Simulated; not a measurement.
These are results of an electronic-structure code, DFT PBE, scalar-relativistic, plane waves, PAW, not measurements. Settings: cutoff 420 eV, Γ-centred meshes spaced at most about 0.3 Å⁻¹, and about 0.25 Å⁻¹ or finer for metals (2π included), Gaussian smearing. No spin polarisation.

These are static total energies at zero pressure.

Two forms of Zr3PdSe4 were relaxed alike.

A.

```xyz
16
Lattice="7.2213 0.0000 0.0000 -3.6107 6.2538 0.0000 0.0000 0.0000 7.1725" Properties=species:S:1:pos:R:3 pbc="T T T"
Zr    1.8053    3.1269    0.0000
Zr    1.8053    3.1269    3.5863
Zr   -1.8053    3.1269    3.5863
Zr   -1.8053    3.1269    0.0000
Zr    3.6107    0.0000    0.0000
Zr    3.6107    0.0000    3.5863
Pd    0.0000    0.0000    3.5863
Pd    0.0000    0.0000    0.0000
Se    0.0000    4.1692    5.3794
Se   -1.7961    5.2062    1.7931
Se    5.4067    1.0476    5.3794
Se    0.0000    2.0953    1.7931
Se    3.6107    4.1586    5.3794
Se    1.7961    5.2062    1.7931
Se    1.8146    1.0476    5.3794
Se    3.6107    2.0846    1.7931
```

B.

```xyz
8
Lattice="3.3752 0.0000 0.0000 0.0000 3.3752 0.0000 0.0000 0.0000 13.3293" Properties=species:S:1:pos:R:3 pbc="T T T"
Zr    1.6876    1.6876    3.1808
Zr    1.6876    1.6876    6.6647
Zr    1.6876    1.6876   10.1485
Pd    1.6876    1.6876    0.0000
Se    0.0000    0.0000   11.5792
Se    0.0000    0.0000    1.7502
Se    0.0000    0.0000    5.0251
Se    0.0000    0.0000    8.3043
```

**Question.** Which is lower in energy, and by how much?

**Answer.** A is lower, by 84 meV/atom. A has space group P6_3/mmc (No. 194), 20.2 Å³/atom and no gap on its mesh; B has Zr and Pd ordered on caesium chloride sites, space group P4/mmm (No. 123), 19.0 Å³/atom and no gap. Counting Se atoms around Pd and Zr (those within 1.25 times the shortest such distance or 1.15 times the sum of covalent radii, 1.27 where that leaves under three), A has Zr 6, Pd 6 and B has Zr 8, Pd 8. The lower one is the more open, so pressure narrows the difference. Both come from invented guesses. The lowest form computed isn't among them: it has Zr and Pd ordered on tungsten carbide sites, space group P-6m2 (No. 187), 20.3 Å³/atom and lies 33 meV/atom below the best shown.

Cells relaxed within their symmetry can be saddle points. Some types were kept out of the candidates beforehand, so the set may lack a known form.
